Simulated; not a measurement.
Two states of CaCrF6

```xyz
8
Lattice="2.7183 4.6691 0.0503 -2.8301 4.7336 0.0826 0.0087 -3.0664 4.8824" Properties=species:S:1:pos:R:3 pbc="T T T"
Cr   -0.0788    6.3373    4.9337
Ca   -0.0220    3.0960    2.4010
F    -1.1265    1.6039    3.8948
F     1.7879    2.9967    3.8340
F    -0.9057    4.9049    3.7511
F     1.0785    4.7809    1.2041
F    -2.1234    3.3780    1.1477
F     0.8136    1.3747    1.0768
```

Single point with r2SCAN, with U_eff = 3.42 eV on Cr d (all-electron-ortho-atomic projectors). Cutoff 500 eV, PAW datasets, 4×4×4 (shifted by 0.5, 0.5, 0 steps) k mesh, fermi-dirac filling (width 0.0488 eV).

State A: no moments (no spin polarisation). State B: Cr1 up (collinear spin).

Task: Which state is lower, and how do they differ?

Result: State B is lower by 277.7 meV an atom at zero smearing.

```tsv
state	free energy (meV/atom)	largest moment in a small sphere (μB)	net moment (μB/cell)	gap on mesh (eV)	pressure (GPa)	largest force (eV/Å)
A	277.7	0.00	0.00	1.18	-14.6	2.62
B	0.0	1.93	2.00	1.05	-13.8	2.20
```

Origin: a strained cell with displaced atoms, so it need not be a known compound. Caveats: an odd or shifted mesh can miss the band edges, so this level's true gap may be smaller; atoms or cell far from equilibrium.

Timing: of two timed runs behind this (inputs of 8 atoms), the shorter took 2.5 min of wall time and the longer 3.8 min, on one thread (processor not recorded). The program was a development build.
